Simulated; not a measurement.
## A plane-wave run on SrLiZnN2

The input, for the program (plane waves, PAW):

```yaml
crystal:
  lattice:
    - [0.043454, 3.595633, -0.014052]
    - [3.467235, 0.043454, -0.045818]
    - [1.832177, 1.843107, -5.940657]
  atoms:
    - { symbol: Sr, position: [0.342913, 0.338116, 0.321695] }
    - { symbol: Li, position: [0.660525, 0.6628, 0.67738] }
    - { symbol: Zn, position: [0.988992, 0.004124, 0.999359] }
    - { symbol: "N", position: [0.143427, 0.153675, 0.710659] }
    - { symbol: "N", position: [0.847709, 0.847843, 0.29295] }
kpoints:
  mp_grid: { grid: [5, 5, 3], shift: [0.0, 0.5, 0.5] }
magnetization:
  spin_polarized: false
scf:
  occupations: { method: fermi_dirac }
  lower_state_search: "off"
  max_iter: 200
hamiltonian:
  pseudopotentials: { kind: paw }
  xc:
    exchange: { pbe: { weight: 1.0, kappa: 1.258, mu: 0.1819 } }
    correlation: pbe
basis:
  ecutwfc: 420
  fft_grid_basis: typed
output:
  forces: true
  stress: true
  eigenvalues: true
  bader: true
  populations: true
  elf: true
  write_potential: true
  volumetric_format: npy
  dos:
    e_range: [-12, 8]
    de: 0.05
    projected: { site_lists: { Li: [Li], "N": ["N"], Sr: [Sr], Zn: [Zn] } }
checkpoint:
  read: saved_state
```

The run starts from an earlier solution of this cell. 

Parts of the output:

```
Pseudopotentials: kind: paw
Pseudopotential: Sr, paw, valence charge 10, recommended cutoff 420 eV (normal), Sr.paw
Pseudopotential: Li, paw, valence charge 3, recommended cutoff 420 eV (normal), Li.paw
Pseudopotential: Zn, paw, valence charge 12, recommended cutoff 420 eV (normal), Zn.paw
Pseudopotential: N, paw, valence charge 5, recommended cutoff 420 eV (normal), N.paw
Functional definition: unnamed
  exchange = pbe_x(kappa = 1.258, mu = 0.1819)
  correlation = pbe_c
Crystal: 5 atoms, lattice volume = 73.664 Å³
Basis set: ecut = 420 eV, 1443 PW (Γ), exchange–correlation on 50×48×90 points (8 copies of the dense FFT grid, shifted against one another)
Bands: 23, of which v1, the nominal top of the filled ones, is band 18 counted from 1 (17 counted from 0)
Symmetry: 1 space group operations
Space group: P1 (ITA 1), of the structure as read, at distance tolerance 4.2e-5 Å
k-points: 38 of 75 (time reversal used)
Initial density: read from a saved state, or passed on in memory by an earlier SCF of this step, an earlier step, the calling program or the single point that the run made first
Functional: x = pbe(κ = 1.258, μ = 0.1819), c = pbe(β = 0.0667)
SCF iter   1: F=—  Δρ=1.23e-3  dr2=3.02e-4
SCF iter   2: F=—  Δρ=6.22e-4  dr2=7.63e-5
SCF iter   3: F=—  Δρ=1.16e-4  dr2=7.77e-6
SCF iter   4: F=—  Δρ=4.47e-5  dr2=1.64e-6
SCF iter   5: F=—  Δρ=1.32e-5  dr2=2.28e-7
SCF iter   6: F=-7799.2397 eV  Δρ=4.02e-6  dr2=2.09e-8
Free energy (F): -7799.2397 eV
Harris-Foulkes:  -7799.2397 eV  (|F-HF|=3.10e-9)
Internal energy: -7799.1335 eV  (E = F + TS)
E sigma→0 (E₀):  -7799.1866 eV
Entropy (-TS):   -0.1062 eV (-21.233 meV/atom)
Fermi energy:    6.8504 eV
--- Forces (eV/Å), atoms counted from 1 ---
  atom   1  Sr    -0.1250    -0.3162    -0.0702
  atom   2  Li    -0.0765    -0.0238     0.3343
  atom   3  Zn     0.0411     0.1651     0.2679
  atom   4  N      0.0034    -0.0217     0.8080
  atom   5  N      0.1570     0.1965    -1.3398
--- Stress (GPa, compression-positive) ---
        8.8339      -0.9462       0.6083
       -0.9462       7.8885       0.6729
        0.6083       0.6729      23.9874
  P = ⅓ Tr σ = 13.5699 GPa (135.699 kbar)
--- Bader charges: 5 sites ---
  site symbol  charge [e]  shift [e]
     0     Sr      1.3850     0.0003
     1     Li      0.8896     0.0005
     2     Zn      0.6123     0.0265
     3      N     -1.4056     0.0141
     4      N     -1.4813     0.0126
```

Origin: a cell with a point defect, so it need not be a known compound. Caveats: many states at the Fermi level without spin polarisation, so a magnetic state may lie lower; the k mesh is coarse if the cell is a metal; forces of this functional can be a tenth off on these datasets.

Run time: the run behind this (5 atoms in its input) took 58 s of wall time on one thread (processor not recorded). The program was a development build.
